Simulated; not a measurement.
# Zincblende alloy of GaAs and GaN (2 of 32 As sites exchanged), 64 atoms

PAW, plane waves. PBEsol relaxation of volume and atoms (shape held) at the single k point (½, ½, ½); single points on the relaxed atoms at the Γ point alone, onto which points of the small cell's zone fold. Arrangement: quasirandom. No spin–orbit coupling unless named.

Relaxed structure:

```cif
data_structure
_symmetry_space_group_name_H-M 'P 1'
_symmetry_Int_Tables_number 1
_cell_length_a 11.1872
_cell_length_b 11.1872
_cell_length_c 11.1872
_cell_angle_alpha 90.000
_cell_angle_beta 90.000
_cell_angle_gamma 90.000
_cell_volume 1400.13
loop_
_atom_site_label
_atom_site_type_symbol
_atom_site_fract_x
_atom_site_fract_y
_atom_site_fract_z
_atom_site_occupancy
Ga1 Ga 0.99970 0.00012 0.99926 1
Ga2 Ga 0.00162 0.00205 0.50469 1
Ga3 Ga 0.02374 0.47577 0.97959 1
Ga4 Ga 0.99966 0.49982 0.50136 1
Ga5 Ga 0.47530 0.02422 0.97960 1
Ga6 Ga 0.49939 0.00010 0.50139 1
Ga7 Ga 0.49937 0.49982 0.99925 1
Ga8 Ga 0.49742 0.49789 0.50467 1
Ga9 Ga 0.24950 0.25000 0.96890 1
Ga10 Ga 0.24951 0.24996 0.50105 1
Ga11 Ga 0.24952 0.74998 0.99925 1
Ga12 Ga 0.24949 0.74998 0.50632 1
Ga13 Ga 0.74954 0.25000 0.99926 1
Ga14 Ga 0.74951 0.24997 0.50632 1
Ga15 Ga 0.74954 0.74999 0.99869 1
Ga16 Ga 0.74954 0.74997 0.49921 1
Ga17 Ga 0.24958 0.00188 0.24646 1
Ga18 Ga 0.26687 0.02120 0.76886 1
Ga19 Ga 0.24951 0.49808 0.24648 1
Ga20 Ga 0.23218 0.47877 0.76886 1
Ga21 Ga 0.74591 0.00018 0.24658 1
Ga22 Ga 0.75068 0.00276 0.75014 1
Ga23 Ga 0.75313 0.49980 0.24658 1
Ga24 Ga 0.74835 0.49719 0.75009 1
Ga25 Ga 0.00144 0.24997 0.24649 1
Ga26 Ga 0.02069 0.26733 0.76888 1
Ga27 Ga 0.99972 0.74638 0.24659 1
Ga28 Ga 0.00232 0.75113 0.75013 1
Ga29 Ga 0.49761 0.24997 0.24648 1
Ga30 Ga 0.47833 0.23266 0.76887 1
Ga31 Ga 0.49936 0.75357 0.24659 1
Ga32 Ga 0.49670 0.74881 0.75013 1
As1 As 0.12919 0.12963 0.11438 1
As2 As 0.13000 0.13050 0.63594 1
As3 As 0.12445 0.61816 0.11710 1
As4 As 0.12601 0.61798 0.63207 1
As5 As 0.61771 0.12495 0.11709 1
As6 As 0.61753 0.12648 0.63211 1
As7 As 0.62446 0.62492 0.12411 1
As8 As 0.62454 0.62504 0.62578 1
As9 As 0.36986 0.37034 0.11437 1
As10 As 0.36901 0.36947 0.63591 1
As11 As 0.37461 0.88179 0.11708 1
As12 As 0.37298 0.88196 0.63209 1
As13 As 0.88135 0.37504 0.11712 1
As14 As 0.88149 0.37346 0.63208 1
As15 As 0.87457 0.87504 0.12412 1
As16 As 0.87447 0.87491 0.62580 1
As17 As 0.37429 0.12522 0.37472 1
As18 As 0.37420 0.62541 0.37476 1
As19 As 0.36858 0.61889 0.87409 1
As20 As 0.87410 0.12528 0.37478 1
As21 As 0.88061 0.13090 0.87411 1
As22 As 0.87528 0.62422 0.37494 1
As23 As 0.88131 0.61817 0.87552 1
As24 As 0.12478 0.37472 0.37470 1
As25 As 0.12486 0.87457 0.37475 1
As26 As 0.13047 0.88107 0.87407 1
As27 As 0.62494 0.37467 0.37476 1
As28 As 0.61845 0.36906 0.87409 1
As29 As 0.62379 0.87573 0.37495 1
As30 As 0.61770 0.88177 0.87554 1
N1 N 0.36697 0.13253 0.87344 1
N2 N 0.13206 0.36745 0.87343 1
```

Task: What are the mean bond lengths by pair (pairs within 1.2 times the sum of covalent radii, less contacts 15 % beyond the pair's median; cation–cation pairs of compounds aside; long ionic contacts are cut short by that bound)?

Result: As–Ga 2.449 ± 0.027 Å (standard deviation, 120 bonds); Ga–N 2.079 ± 0.041 Å (standard deviation, 8 bonds).

Task: What gap lies between the top filled and the lowest empty level in the single points?

Result: HSE06 0.76 eV (59 s on NVIDIA GB300); r²SCAN 0.30 eV (7.5 s on NVIDIA GB300).
